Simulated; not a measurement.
Method: DFT PBE, scalar-relativistic, plane waves, PAW. Settings: cutoff 420 eV, Γ-centred meshes spaced at most about 0.3 Å⁻¹, and about 0.25 Å⁻¹ or finer for metals (2π included), Gaussian smearing. No spin polarisation.

All energies are static (0 K, no zero-point motion).

Compare these two cells of CaInC4N4, each relaxed at this level.

1.

Space group P-43m (No. 215). a = 6.571 Å, b = 6.571 Å, c = 6.571 Å, α = 90.00°, β = 90.00°, γ = 90.00°
```csv
atom,site,symmetry,x,y,z
Ca,1b,-43m,0.5000,0.5000,0.5000
In,1a,-43m,0.0000,0.0000,0.0000
C,4e,.3m,0.1905,0.1905,0.1905
N,4e,.3m,0.2936,0.2936,0.2936
```

2.

Space group P-43m (No. 215). a = 6.654 Å, b = 6.654 Å, c = 6.654 Å, α = 90.00°, β = 90.00°, γ = 90.00°
| atom | site | symmetry | x | y | z |
| --- | --- | --- | --- | --- | --- |
| Ca | 1a | -43m | 0.0000 | 0.0000 | 0.0000 |
| In | 1b | -43m | 0.5000 | 0.5000 | 0.5000 |
| C | 4e | .3m | 0.2163 | 0.2163 | 0.2163 |
| N | 4e | .3m | 0.3186 | 0.3186 | 0.3186 |

Problem. Which placement of the atoms is lower in energy, and by how much?

Solution. Cell 1 is lower, by 166 meV/atom. The two share one framework of sites and differ in which element sits where. Cell 1 has space group P-43m (No. 215), 28.4 Å³/atom and no gap on its mesh; cell 2 has space group P-43m (No. 215), 29.5 Å³/atom and no gap. The shortest distance is 1.17 Å (C–N) in cell 1 and 1.18 Å (C–N) in cell 2. The denser one is the lower, and pressure would at first widen the difference. Even the lower one lies +0.23 eV/atom against the reference forms of the elements (uncorrected), so neither is stable at this level. In cell 1, Ca is surrounded by 4 N at 2.35 Å; around In lie 4 C at 2.17 Å; C has 1 N at 1.17 Å and 1 In at 2.17 Å; N is surrounded by 1 C at 1.17 Å and 1 Ca at 2.35 Å. In cell 2, around Ca lie 4 C at 2.49 Å; In has 4 N at 2.09 Å; around C lie 1 N at 1.18 Å and 1 Ca at 2.49 Å; N has 1 C at 1.18 Å and 1 In at 2.09 Å. Both come from invented guesses.

In P-43m at 28.4 Å³/atom, P-43m at 29.5 Å³/atom an odd number of electrons in the primitive cell allows no gap without spin; a larger cell or a magnetic state could open one. A magnetic state wasn't ruled out in cells without spin, among them P-43m at 28.4 Å³/atom, P-43m at 29.5 Å³/atom. Cells relaxed within their symmetry can be saddle points.
